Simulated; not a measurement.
All numbers below come from DFT PBE, scalar-relativistic, plane waves, PAW. Settings: cutoff 420 eV, Γ-centred meshes spaced at most about 0.3 Å⁻¹, and about 0.25 Å⁻¹ or finer for metals (2π included), Gaussian smearing. No spin polarisation in the final relaxations.

Each of these unrelaxed guesses is relaxed in cell and atoms within its symmetry. A guess keeps its type if space group and coordination stay and the shape of the cell changes little (axis ratios within about 15 %, angles within 6°); the volume may change.

1. ZnAu2S4

```
Zn S Au
1.0
    -2.37600    2.37600    6.97800
     2.37600   -2.37600    6.97800
     2.37600    2.37600   -6.97800
Zn S Au
1 4 2
Direct
  0.00000 0.00000 0.00000
  0.82803 0.82803 0.00000
  0.00000 0.50000 0.50000
  0.50000 0.00000 0.50000
  0.17197 0.17197 0.00000
  0.33878 0.33878 0.00000
  0.66122 0.66122 0.00000
```

2. NaGe3O6

```
Na Ge O
1.0
     4.80814    2.77598    1.96291
    -4.80814    2.77598    1.96291
     0.00000   -5.55196    1.96291
Na Ge O
1 3 6
Direct
  0.00000 0.00000 0.00000
  0.50000 0.50000 0.00000
  0.00000 0.50000 0.50000
  0.50000 0.00000 0.50000
  0.21360 0.50000 0.78640
  0.78640 0.50000 0.21360
  0.50000 0.21360 0.78640
  0.50000 0.78640 0.21360
  0.78640 0.21360 0.50000
  0.21360 0.78640 0.50000
```

3. Zr2PdO6

```
Zr Pd O
1.0
     0.00000    3.71931    3.71931
     3.71931    0.00000    3.71931
     3.71931    3.71931    0.00000
Zr Pd O
2 1 6
Direct
  0.25000 0.25000 0.25000
  0.75000 0.75000 0.75000
  0.00000 0.00000 0.00000
  0.78646 0.21354 0.21354
  0.21354 0.78646 0.78646
  0.21354 0.78646 0.21354
  0.78646 0.21354 0.78646
  0.21354 0.21354 0.78646
  0.78646 0.78646 0.21354
```

Question: Which keep their type?

Answer: Guess 3 keeps its type.

| guess | kept | start group | end group | V start (Å³/atom) | V end | b/a and c/a, end over start | nearest neighbours start | nearest neighbours end |
| --- | --- | --- | --- | --- | --- | --- | --- | --- |
| 1 | no | I4/mmm | I4/mmm | 22.5 | 23.4 | 1.00, 1.08 | Au 1, S 2, Zn 6 | Au 1, S 1/2, Zn 4 |
| 2 | no | R-3m | R-3m | 15.7 | 14.6 | 1.00, 1.59 | Ge 4, Na 18, O 2 | Ge 4, Na 12, O 2 |
| 3 | yes | Fm-3m | Fm-3m | 11.4 | 10.6 | 1.00, 1.00 | O 1, Pd 6, Zr 12 | O 1, Pd 6, Zr 12 |

Neighbours count within 15 % of an atom's shortest distance; end groups are read at 0.02 Å (0.05 Å in metals).

No dispersion correction is applied, so the spacing and binding between layers, chains or molecules are poorly described (ZnAu2S4 I4/mmm). These runs have no spin–orbit coupling, which can matter for Au. In NaGe3O6 R-3m an odd number of electrons in the primitive cell allows no gap without spin; a larger cell or a magnetic state could open one. Cells relaxed within their symmetry can be saddle points.

In counts of neighbours, a slash parts the counts of unlike sites.

Cost: 3 of the runs behind this (PBE cell relaxation; inputs of 7 to 10 atoms) took 34 s to 4.6 min of wall time each, on one thread of Arm Neoverse V1 or Intel Xeon Platinum 8488C (Sapphire Rapids). Launch command of the longest: `dft run input.yaml --threads 1 --pin off --max-ram 2560MiB --backend cpu --events-out ev --progress --plain --runs-dir out`. The hosts were shared with other jobs. The program was a development build.
